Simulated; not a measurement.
**Phonon spectrum of MoWS$_{4}$**

Method: DFT PBE, scalar-relativistic, plane waves, PAW. Cutoff 420 eV, 12×12×2 k-points (Γ-centred), fixed occupations. No spin polarisation. Phonons by linear response, acoustic sum rule imposed.

The cell, relaxed at this level:
```
CELL_PARAMETERS angstrom
3.18640 0.00000 0.00000
-1.59320 2.75950 0.00000
0.00000 0.00000 14.84635
ATOMIC_POSITIONS crystal
Mo 0.66667 0.33333 0.00000
W 0.33333 0.66667 0.50000
S 0.66667 0.33333 0.39415
S 0.33333 0.66667 0.10522
S 0.66667 0.33333 0.60585
S 0.33333 0.66667 0.89478
```

The cell was found from a structure generator's guess, not taken from experiment. Spin–orbit coupling is left out, which matters for heavy elements. The q mesh is coarse, so values between its points are rough. Modes under 40 cm⁻¹ are poorly fixed. No dispersion correction is applied, so modes and constants that involve weak contacts between layers, chains or molecules come out too soft.

Force constants from linear response on a 3×3×1 q mesh.

(1) Is the structure dynamically stable on this mesh?

(2) Give the frequencies (cm⁻¹; i marks imaginary ones) at the irreducible q points, in fractions of the reciprocal vectors, the Γ row without the LO field.

Results:

(1) Yes, on this mesh: no mode is imaginary.

(2)
| q | star | frequencies |
| --- | --- | --- |
| 0.000 0.000 0.000 | 1 | 0 0 0 ≈0 ≈0 8 276 276 287 287 344 344 373 373 397 407 426 458 |
| 0.000 0.333 0.000 | 6 | 107 113 126 133 160 207 292 306 325 334 339 343 350 359 364 390 397 398 |
| 0.333 0.333 0.000 | 2 | 140 145 178 179 181 230 310 325 327 327 341 344 346 350 360 367 382 382 |

Timing: the PBE phonon run behind this took 13 min on one thread of Intel Xeon 6975P-C (Granite Rapids), with a peak memory of 1.7 GiB. Command: `dft run input.yaml --threads 1 --pin off --max-ram 2560MiB --backend cpu --events-out ev --progress --plain --runs-dir out`. The host was shared with other jobs. The program was a development build.
